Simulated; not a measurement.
The elements of this relaxed trial crystal are hidden behind letters.

```
lattice vectors (Å)
   6.1463    0.0000    0.0000
   0.0000    6.1463    0.0000
   0.0000    0.0000    3.0896
fractional positions
X 0.1630 0.6630 0.0000
X 0.8370 0.3370 0.0000
X 0.3370 0.1630 0.0000
X 0.6630 0.8370 0.0000
Z 0.5000 0.5000 0.5000
Z 0.0000 0.0000 0.5000
Q 0.3443 0.8443 0.5000
Q 0.6557 0.1557 0.5000
Q 0.1557 0.3443 0.5000
Q 0.8443 0.6557 0.5000
```

Method: DFT PBE, scalar-relativistic, plane waves, PAW. The final run on the 10-atom cell used 420 eV, a Γ-centred 6×6×10 mesh, 0.10 eV smearing and collinear spin.

| Quantity | Value |
| --- | --- |
| Space group | P4/mbm (No. 127) |
| Conventional cell | a = 6.146 Å, c = 3.090 Å |
| Volume per atom | 11.67 Å³ |
| Density | 7.55 g/cm³ |
| Energy over the elements | −0.79 eV/atom |
| Gap on the 6×6×10 mesh of the 10-atom cell | 0 eV (a metal) |
| Net moment per atom | 0.16 μB |

Energies are uncorrected and count from the elements' standard states at the same level.

Task: X is a d-block element of period 5, Z is a d-block element of period 4 and Q is a p-block element of period 2. Which elements are they?

Result: X = Zr, Z = Mn, Q = N, so the formula is Zr2MnN2. Density times volume gives a mean mass of 7.55 × 11.67/1.6605 = 53.1 u per atom, and this set has 53.1 u. Zr is surrounded by 2 N at 2.21 Å, 4 N at 2.50 Å, 4 Mn at 2.77 Å, 1 Zr at 2.83 Å and 6 Zr at 3.09–3.25 Å; Mn is surrounded by 4 N at 2.32 Å and 8 Zr at 2.77 Å; N is surrounded by 2 Zr at 2.21 Å, 2 Mn at 2.32 Å, 4 Zr at 2.50 Å and 1 N at 2.71 Å. Other sets within the hints have nearly the same mass, so mass alone doesn't settle it; this one was computed.

Another magnetic order may lie lower. Symmetry constrained the relaxation, so the result can be a saddle point. Another cell of the same search, in I4/mmm, lies 51 meV/atom lower, so this cell isn't the stable form at this level.

Cost: 3 of the runs behind this (PBE cell relaxation; inputs of 5 to 10 atoms) took 1.9 to 8.2 min of wall time each, on one thread of Intel Xeon Platinum 8375C (Ice Lake). Launch command: `dft run input.yaml --threads 1 --pin off --max-ram 2560MiB --backend cpu --events-out ev --progress --plain --runs-dir out`. The hosts were shared with other jobs. The program was a development build.
